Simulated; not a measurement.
Si started on an O site in α-quartz SiO2, 72 atoms, charge +1

All numbers come from an electronic-structure code (PAW, plane waves, no spin–orbit coupling) at the single k point (¼, ¼, ¼) without its symmetry partners. The atoms were relaxed with PBEsol in a fixed cell; other functionals are single points on those atoms unless said otherwise. The valence top and gap of the host come from its small cell on a dense mesh, with the band extrema sought between the mesh points, lined up by the mean potential, PBEsol gap 5.72 eV, HSE06 gap 7.67 eV. The charge correction uses an assumed dielectric constant of 4.5.

Cell: a = 9.902 Å, b = 9.902 Å, c = 10.886 Å, α = 90.00°, β = 90.00°, γ = 120.00°.

Nearest atoms after relaxation, from the placed atom (for vacancies from the middle of the vacant sites): O at 1.85 Å, Si at 2.28 Å, Si at 2.32 Å, O at 2.87 Å, Si at 2.97 Å, O at 3.06 Å, O at 3.09 Å, Si at 3.14 Å.

Chemical potentials μ are those of reference phases of the elements at zero temperature by the same functional (the usual solids, diamond for C, grey Sn, and the molecules H2, N2, O2, F2, Cl2, Br2 and S8).

| functional | E(defect) − E(host) − Σ nμ + q·E_VBM (eV) | monopole (eV) | alignment (eV) | formation energy at E_F = VBM (eV) | moment (μB) | wall time, shared host |
| --- | --- | --- | --- | --- | --- | --- |
| PBEsol | 5.25 | 0.47 | -0.02 | 5.70 | 1.0 | 23 s on NVIDIA GB300 (relaxation) |
| HSE06 | 4.47 | 0.47 | -0.01 | 4.93 | 1.0 | 34 s on NVIDIA GB300 |

HSE06 one-electron levels near the gap (the ten most localised at most), from the host's valence top, not corrected for the charge's images:

| level (eV) | spin | filling | atoms sharing it | element of the atom with most weight |
| --- | --- | --- | --- | --- |
| -0.12 | up | 1.00 | 22.5 | spread |
| -0.12 | down | 1.00 | 22.8 | spread |
| 0.23 | up | 1.00 | 21.8 | spread |
| 0.23 | down | 1.00 | 22.5 | spread |
| 1.53 | up | 1.00 | 6.3 | Si |
| 1.69 | down | 1.00 | 6.2 | Si |
| 3.01 | up | 1.00 | 2.8 | Si |
| 5.64 | down | 0.00 | 3.1 | Si |
| 6.55 | up | 0.00 | 4.9 | Si |
| 6.84 | down | 0.00 | 5.2 | Si |

All elements are taken at their own reference at once; growth conditions shift these energies, within the limits that competing phases set.

One k point and a cell of this size can leave errors of several tenths of an eV in such numbers.
